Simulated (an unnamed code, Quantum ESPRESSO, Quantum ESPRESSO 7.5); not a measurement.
# blue phosphorene, layer by layer

Aim: screening, gap and ionisation potential of blue phosphorene against the number of layers.

Calculated with Quantum ESPRESSO 7.5; plane-wave DFT, PBE, PseudoDojo norm-conserving pseudopotentials (geometry by the unnamed code with PAW datasets; geometry under PBE and PBE-D3(BJ)).

## (1) The starting structure

The cell holds 2 atoms: 2 P. Cell: a = 3.280 Å, b = 3.280 Å, c = 18.240 Å, α = 90.0°, β = 90.0°, γ = 120.0°. It derives from P. Vacuum lies along c.

Structure file:

```cif
data_structure
_symmetry_space_group_name_H-M 'P 1'
_symmetry_Int_Tables_number 1
_cell_length_a 3.2800
_cell_length_b 3.2800
_cell_length_c 18.2400
_cell_angle_alpha 90.000
_cell_angle_beta 90.000
_cell_angle_gamma 120.000
_cell_volume 169.94
loop_
_atom_site_label
_atom_site_type_symbol
_atom_site_fract_x
_atom_site_fract_y
_atom_site_fract_z
_atom_site_occupancy
P1 P 0.66667 0.33333 0.46601 1
P2 P 0.33333 0.66667 0.53399 1
```

## (2) Relaxation with the unnamed code, 1 layer

The geometry comes first, from a plane-wave PAW code, so that the later runs on this slab share one structure.

File input.yaml:

```yaml
crystal:
  lattice:
    - [3.28, 0.0, 0.0]
    - [-1.64, 2.8405633244, 0.0]
    - [0.0, 0.0, 18.24]
  atoms:
    - { symbol: P, position: [0.6666666667, 0.3333333333, 0.4660087719] }
    - { symbol: P, position: [0.3333333333, 0.6666666667, 0.5339912281] }
kpoints:
  mp_grid: { grid: [12, 12, 1] }
hamiltonian:
  xc: pbe
scf:
  occupations: { method: fermi_dirac, width: 0.05 }
  convergence: { dr2_threshold: 1.0e-08 }
efield:
  axis: 3
  dipole_correction: true
  ramp_position: 0.97
  ramp_width: 0.04
relax:
  f_tol: 0.01
  cell: { fix: [c, alpha, beta] }
output:
  write_potential: true
  write_density: true
  volumetric_format: npy
```

Launch:

```sh
$ dft run input.yaml --threads 2 --pin off --max-ram 4096MiB --backend cpu --events-out ev --progress --plain --runs-dir out
```

Numbers of over 12 decimals in the logs are rounded to 6 here.

What it wrote:

```text
Warning: relax.cell: scf.convergence.dr2_threshold = 1e-8 eV is looser than the 2e-10 eV advised for a relaxation that steers and ends on the stress (1e-10 eV for each atom of the cell: 2). What an SCF threshold leaves in a stress goes as its square root, and in the free energy as the threshold itself, and one threshold admits the most on a small cell: [figures from the program's tests cut] Set scf.convergence.dr2_threshold to 2e-10 eV or tighter. The threshold is an SCF's pass mark: one that does not reach it within its budget of iterations ends unconverged, or closes short of it on a stop that the run arms, and scf.convergence.dr2_threshold's page says what that costs each kind of run
Engine: dft, aarch64-unknown-linux-gnu
Pseudopotentials: kind: paw
Pseudopotential: P, paw, valence charge 5, recommended cutoff 420 eV (normal), P.paw
Functional definition: PBE
  parameter kappa = 0.804
  parameter beta = 0.066725
  exchange = pbe_x(kappa = kappa, mu = beta*pi^2/3)
  correlation = pbe_c(beta = beta)
Crystal: 2 atoms, lattice volume = 169.943 Å³
Basis set: ecut = 420 eV, 3373 PW (Γ), exchange–correlation on 48×48×250 points (8 copies of the dense FFT grid, shifted against one another)
Bands: 9, of which v1, the nominal top of the filled ones, is band 5 counted from 1 (4 counted from 0)
Symmetry: 6 space group operations
k-points: 19 of 144 (time reversal used)
Non-local potential: P, projectors of the file, l = 0: 2, l = 1: 2, l = 2: 2
PAW form: soft (Blöchl's): semilocal exchange-correlation on the pseudo side does not see the compensation charge
PAW one-centre angular grid: P, 110 points (default); XC on 64 Gauss nodes
Initial density: superposition of atomic densities (neutral atoms: chi_scale 0, normalization atom), corrected by the library's trained network
Initial wavefunctions: pseudopotential atomic-orbital guess
Functional: x = pbe(κ = 0.804, μ = 0.219515), c = pbe(β = 0.066725)
SCF iter   1: F=—  HF=-1511.324505 eV  |F-HF|=—  |Δ(HF+E_count)|=         —  Δρ=1.42e-3  dr2=3.65e-3  ethr=1.77e-3  p=-0.000 e·Å  D=-5.55e-5 V/Å  ΔV_dip=0.00 eV  dr2_dipole=1.54e-8  V_vac-E_F(+/−)=5.18/5.18 eV  ⟨swp⟩=8.9  Hψ=1844  notcnv=0
efield: sawtooth ramp at fractional position 0.9700 (set: `efield.ramp_position`, or a place that a band, a saddle search or an elastic batch's reference lends), width 0.0400; the density the first Hamiltonian is built on has a dipole p = -0.000 e·Å; the dipole correction subtracts the counter field D = -5.55e-5 V/Å, which shifts the + side's vacuum level by +0.00 eV against the − side's; the planar-averaged density in the ramp window peaks in size at 6.2e-6 e/Å³
preconditioner: auto → none  [insulator: Δε(μ)=1.877 eV  Ē_g=10.018 eV  σ=0.050 eV  W_gap=1.00  n_scr=8 (ndim 8)  ℏωp=9.0 eV  f_vac=0.687  D(μ)=0.00/eV (n_scr^D=0)  ε∞_Penn≈1.8]
SCF iter   2: F=—  HF=-1511.323567 eV  |F-HF|=—  |Δ(HF+E_count)|=   9.38e-4  Δρ=6.36e-4  dr2=6.36e-4  ethr=3.65e-5  p=0.000 e·Å  D=3.51e-5 V/Å  ΔV_dip=-0.00 eV  dr2_dipole=1.08e-7  V_vac-E_F(+/−)=5.18/5.18 eV  ⟨swp⟩=2.6  Hψ=467  notcnv=0
SCF iter   3: F=—  HF=-1511.323529 eV  |F-HF|=—  |Δ(HF+E_count)|=   3.81e-5  Δρ=1.36e-4  dr2=7.10e-5  ethr=6.36e-6  p=-0.000 e·Å  D=-5.05e-4 V/Å  ΔV_dip=0.01 eV  dr2_dipole=6.54e-6  V_vac-E_F(+/−)=5.19/5.18 eV  ⟨swp⟩=2.4  Hψ=309  notcnv=0
SCF iter   4: F=—  HF=-1511.323561 eV  |F-HF|=—  |Δ(HF+E_count)|=   3.20e-5  Δρ=1.47e-4  dr2=2.81e-4  ethr=7.10e-7  p=0.001 e·Å  D=1.52e-3 V/Å  ΔV_dip=-0.03 eV  dr2_dipole=5.66e-5  V_vac-E_F(+/−)=5.18/5.21 eV  ⟨swp⟩=2.9  Hψ=270  notcnv=0
SCF iter   5: F=—  HF=-1511.323520 eV  |F-HF|=—  |Δ(HF+E_count)|=   4.03e-5  Δρ=4.18e-5  dr2=8.17e-6  ethr=7.10e-7  p=-0.000 e·Å  D=-1.92e-4 V/Å  ΔV_dip=0.00 eV  dr2_dipole=9.11e-7  V_vac-E_F(+/−)=5.20/5.19 eV  ⟨swp⟩=2.2  Hψ=213  notcnv=0
SCF iter   6: F=—  HF=-1511.323493 eV  |F-HF|=—  |Δ(HF+E_count)|=   2.70e-5  Δρ=1.08e-5  dr2=1.19e-7  ethr=8.17e-8  p=-0.000 e·Å  D=-2.11e-5 V/Å  ΔV_dip=0.00 eV  dr2_dipole=8.14e-9  V_vac-E_F(+/−)=5.19/5.19 eV  ⟨swp⟩=2.2  Hψ=238  notcnv=0
SCF iter   7: F=-1511.323494 eV  HF=-1511.323494 eV  |F-HF|=8.63e-9  |Δ(HF+E_count)|=   3.00e-7  Δρ=2.24e-6  dr2=6.75e-9  ethr=1.00e-10  p=-0.000 e·Å  D=-2.65e-6 V/Å  ΔV_dip=0.00 eV  dr2_dipole=3.10e-10  V_vac-E_F(+/−)=5.19/5.19 eV  ⟨swp⟩=8.6  Hψ=1277  notcnv=0
SCF 1 converged in 7 iterations: F = -1511.323494 eV  dr2 = 6.75e-9
  greatest PAW one-centre occupation: 0.818 electrons in one spin orbital (limit 2), on the P atom at site 1 (counted from 0), in its partial waves of l = 0
relax step   1: F+E_penalty+E_count = -1511.32349366 eV  Δ(F+E_penalty+E_count) = +0.000e0 eV  max|allowed force component| = 2.644e-2 eV/Å  Δτ_max = 0.0000 Å  P = +0.024 GPa  Ω = 169.943 Å³  fix = [c, alpha, beta]  reactions: c +0.031 GPa  (7 SCF iters, accepted)
Crystal: 2 atoms, lattice volume = 169.897 Å³
Initial density: handed on by an earlier stage of this run
Initial wavefunctions: those handed on with the density
iter 1 solved again at ethr=8.88e-8 eV; its pass at ethr=3.10e-3 eV (dr2=8.88e-6 eV) is discarded
SCF iter   1: F=—  HF=-1511.323513 eV  |F-HF|=—  |Δ(HF+E_count)|=         —  Δρ=5.33e-5  dr2=8.31e-6  ethr=8.88e-8  p=-0.000 e·Å  D=-2.64e-6 V/Å  ΔV_dip=0.00 eV  dr2_dipole=3.09e-10  V_vac-E_F(+/−)=5.19/5.19 eV  ⟨swp⟩=3.4  Hψ=1654  notcnv=0
efield: sawtooth ramp at fractional position 0.9700 (set: `efield.ramp_position`, or a place that a band, a saddle search or an elastic batch's reference lends), width 0.0400; the density the first Hamiltonian is built on has a dipole p = -0.000 e·Å; the dipole correction subtracts the counter field D = -2.64e-6 V/Å, which shifts the + side's vacuum level by +0.00 eV against the − side's; the planar-averaged density in the ramp window peaks in size at 3.9e-8 e/Å³
preconditioner: auto → none  [insulator: Δε(μ)=1.929 eV  Ē_g=10.014 eV  σ=0.050 eV  W_gap=1.00  n_scr=8 (ndim 8)  ℏωp=9.0 eV  f_vac=0.683  D(μ)=0.00/eV (n_scr^D=0)  ε∞_Penn≈1.8]
SCF iter   2: F=—  HF=-1511.323512 eV  |F-HF|=—  |Δ(HF+E_count)|=   7.32e-7  Δρ=1.95e-5  dr2=4.46e-7  ethr=8.31e-8  p=0.000 e·Å  D=1.02e-5 V/Å  ΔV_dip=-0.00 eV  dr2_dipole=2.45e-9  V_vac-E_F(+/−)=5.19/5.19 eV  ⟨swp⟩=2.1  Hψ=238  notcnv=0
SCF iter   3: F=—  HF=-1511.323512 eV  |F-HF|=—  |Δ(HF+E_count)|=   6.91e-8  Δρ=7.59e-6  dr2=1.77e-7  ethr=4.46e-9  p=-0.000 e·Å  D=-3.31e-5 V/Å  ΔV_dip=0.00 eV  dr2_dipole=2.73e-8  V_vac-E_F(+/−)=5.19/5.19 eV  ⟨swp⟩=2.8  Hψ=268  notcnv=0
SCF iter   4: F=—  HF=-1511.323512 eV  |F-HF|=—  |Δ(HF+E_count)|=   1.26e-7  Δρ=8.64e-6  dr2=9.30e-7  ethr=1.77e-9  p=0.000 e·Å  D=8.71e-5 V/Å  ΔV_dip=-0.00 eV  dr2_dipole=1.87e-7  V_vac-E_F(+/−)=5.19/5.19 eV  ⟨swp⟩=2.5  Hψ=255  notcnv=0  recentre
SCF iter   5: F=-1511.323512 eV  HF=-1511.323512 eV  |F-HF|=2.80e-10  |Δ(HF+E_count)|=   1.44e-7  Δρ=1.75e-6  dr2=2.67e-9  ethr=1.00e-10  p=-0.000 e·Å  D=-1.07e-6 V/Å  ΔV_dip=0.00 eV  dr2_dipole=2.36e-11  V_vac-E_F(+/−)=5.19/5.19 eV  ⟨swp⟩=9.5  Hψ=1215  notcnv=0
SCF 2 converged in 5 iterations: F = -1511.323512 eV  dr2 = 2.67e-9
relax step   2: F+E_penalty+E_count = -1511.32351201 eV  Δ(F+E_penalty+E_count) = -1.835e-5 eV  max|allowed force component| = 3.193e-3 eV/Å  Δτ_max = 0.0010 Å  P = +0.010 GPa  Ω = 169.897 Å³  energy of the carried Pulay correction = +1.349e-6 eV  fix = [c, alpha, beta]  reactions: c -0.003 GPa  (5 SCF iters, accepted)
Initial wavefunctions: pseudopotential atomic-orbital guess (no wavefunctions were taken with the density)
iter 1 solved again at ethr=1.84e-6 eV; its pass at ethr=3.10e-3 eV (dr2=1.84e-4 eV) is discarded
SCF iter   1: F=—  HF=-1511.323535 eV  |F-HF|=—  |Δ(HF+E_count)|=         —  Δρ=1.95e-6  dr2=3.81e-9  ethr=1.84e-6  p=-0.000 e·Å  D=-1.07e-6 V/Å  ΔV_dip=0.00 eV  dr2_dipole=2.27e-11  V_vac-E_F(+/−)=5.19/5.19 eV  ⟨swp⟩=3.4  Hψ=2392  notcnv=0
efield: sawtooth ramp at fractional position 0.9700 (set: `efield.ramp_position`, or a place that a band, a saddle search or an elastic batch's reference lends), width 0.0400; the density the first Hamiltonian is built on has a dipole p = -0.000 e·Å; the dipole correction subtracts the counter field D = -1.07e-6 V/Å, which shifts the + side's vacuum level by +0.00 eV against the − side's; the planar-averaged density in the ramp window peaks in size at 4.1e-8 e/Å³
eigensolver tolerance schedule: the retry pair's looser diagonalisation over-reported the residual by 48192.41 of it (diagonalisation noise at an unbounded share of the residual, at the tolerance the schedule requests for it); recorded, not acted on — ethr = c·dr2/N_el stays at c = 1.0e-1
preconditioner: auto → none  [insulator: Δε(μ)=1.931 eV  Ē_g=10.014 eV  σ=0.050 eV  W_gap=1.00  n_scr=8 (ndim 8)  ℏωp=9.0 eV  f_vac=0.683  D(μ)=0.00/eV (n_scr^D=0)  ε∞_Penn≈1.8]
SCF iter   2: F=—  HF=-1511.323511 eV  |F-HF|=—  |Δ(HF+E_count)|=   2.34e-5  Δρ=9.38e-7  dr2=1.51e-9  ethr=3.81e-11  p=0.000 e·Å  D=2.41e-6 V/Å  ΔV_dip=-0.00 eV  dr2_dipole=1.54e-10  V_vac-E_F(+/−)=5.19/5.19 eV  ⟨swp⟩=16.0  Hψ=1788  notcnv=0
SCF iter   3: F=-1511.323511 eV  HF=-1511.323511 eV  |F-HF|=5.74e-9  |Δ(HF+E_count)|=  7.52e-10  Δρ=7.38e-7  dr2=5.18e-9  ethr=1.51e-11  p=-0.000 e·Å  D=-6.45e-6 V/Å  ΔV_dip=0.00 eV  dr2_dipole=1.03e-9  V_vac-E_F(+/−)=5.19/5.19 eV  ⟨swp⟩=7.0  Hψ=1027  notcnv=0
SCF 3 converged in 3 iterations: F = -1511.323511 eV  dr2 = 5.18e-9
relax step   3: F+E_penalty+E_count = -1511.32351130 eV  Δ(F+E_penalty+E_count) = +7.102e-7 eV  max|allowed force component| = 3.168e-3 eV/Å  Δτ_max = 0.0000 Å  P = +0.010 GPa  Ω = 169.897 Å³  fix = [c, alpha, beta]  reactions: c -0.004 GPa  stress off target by 1.70e-2 GPa on what of the cell is left free  SCF on the basis re-selected at this cell (its energy is not comparable with the rows above)  (3 SCF iters)
basis re-selected at this cell: Δ(F+E_penalty+E_count) = +7.102e-7 eV, ΔP = -0.000 GPa vs the last step (what re-selecting the basis moved, of the pressure what is left beyond the Pulay correction that the steps carried, after the strain that the cell walked since its last selection, with what the two solves' SCF thresholds leave and, on support functions, any second-order correction that the steps lacked; it is no m [...]
SCF converged after 3 iterations
Free energy (F): -1511.323511 eV
Harris-Foulkes:  -1511.323511 eV  (|F-HF|=5.74e-9)
Internal energy: -1511.323511 eV  (E = F + TS)
E sigma→0 (E₀):  -1511.323511 eV
Fermi energy:    -2.401594 eV
Dipole field:    D = 0.000040 V/Å  (p = 0.000038 e·Å, saw-weighted, corrected)
Work function:   Φ+ = 5.1912 eV   Φ− = 5.1920 eV
Levels:          The Fermi level and band energies are counted from a zero that moves with the ramp; work functions are not
--- Per-component energies (eV) ---
  E_band       = -85.748481
  E_kinetic    = 138.593915
  E_local      = -2185.982842  (includes V_loc(G=0)·N_el)
  E_nonlocal   = 67.939854
  E_hartree    = 1014.342438
  E_xc         = -121.806676
  E_vxc        = -119.917341  (∫ρ·V_xc dr)
  E_paw        = -1138.662612  (= ΣΔE_a)
  E_vpaw       = -15.066894  (= ΣTr[D̂ρ^β])
  E_aug_tail   = 0.000007  (compensation charges beyond the density's cutoff)
  E_efield     = 0.000000  (sawtooth field / dipole correction)
  E_vefield    = -0.000074  (∫n·V_field dr)
  E_ewald      = 714.252405
  E_smearing   = -0.000000  (= −TS)
  E_closure    = -0.000000  (closes the sum)
  Σ components = -1511.323511   (vs F -1511.323511, Δ=0.00e0)
--- Forces (eV/Å), atoms counted from 1 ---
  atom   1  P      0.00000000     0.00000000     0.00316437
  atom   2  P      0.00000000    -0.00000000    -0.00317250
  max |Σ_I F_I| component: 8.12e-6 eV/Å
--- Stress (GPa, compression-positive) ---
        0.016961      -0.000000       0.000000
       -0.000000       0.016961       0.000000
        0.000000       0.000000      -0.003631
  P = ⅓ Tr σ = 0.0101 GPa (0.101 kbar)
--- Band table (eV; the first three rows and the last of 19) ---
  k-point 0: bands = ["-17.4936", "-9.7737", "-3.7831", "-3.5037", "-3.5037", "0.3842", "0.5217", "0.5217", "1.9878"]
  k-point 1: bands = ["-17.3818", "-9.6995", "-4.3879", "-3.7514", "-3.7176", "0.2022", "0.8377", "1.2457", "2.1313"]
  k-point 2: bands = ["-17.0489", "-9.5231", "-5.9731", "-4.2868", "-3.5517", "-0.4664", "1.4747", "2.2277", "2.5303"]
  k-point 18: bands = ["-13.0169", "-13.0169", "-8.7196", "-5.1012", "-5.1012", "-1.2011", "2.1525", "2.1525", "4.9035"]
--- Relaxed structure (2 steps of the walk, 2 accepted, 1 SCFs on fresh bases) ---
  F+E_penalty+E_count = -1511.32351130 eV   max|allowed force component| = 3.168e-3 eV/Å   (the final SCF, on the basis selected at the relaxed cell)
  cell:  # Å, volume = 169.8973 Å³
    - [3.279560, 0.0, 0]
    - [-1.639780, 2.840182, 0]
    - [0, 0, 18.24]
  atoms:
    - { symbol: P, position: [0.666667, 0.333333, 0.465956] }
    - { symbol: P, position: [0.333333, 0.666667, 0.534044] }
```

The job ended after 7.7 s (2 threads of Arm Neoverse N1, shared host; peak memory 0.39 GiB; 15 s of CPU time).

Little changed from the start: no atom moved by 0.005 Å and no cell edge by 0.1 %.

Numbers from this step:

| Quantity | Value |
| --- | --- |
| free energy | -1511.3235 eV |
| Fermi energy | -2.402 eV |
| gap by band count | 1.931 eV |
| symmetry operations | 6 |
| dipole along the normal | 3.79e-5 e·Å |
| vacuum level at the upper face over a Fermi level inside the gap | 5.191 eV |
| vacuum level at the lower face over a Fermi level inside the gap | 5.192 eV |

[end of part 1 of 7]

[Logs are printed without paths, hosts, clocks, repeated set-up lines and the standing remarks that a program may print on its own settings, such as how far it seeks lower states.]

[Hosts, paths, dates, database ids (printed as entryN), source tags and the programs' standing remarks are cut or masked in the printed files.]

[Maps of the electrostatic potential energy from the unnamed code leave out the sawtooth potential of an applied field or a dipole correction, so their vacuum need not be flat; planar profiles and work functions include it.]
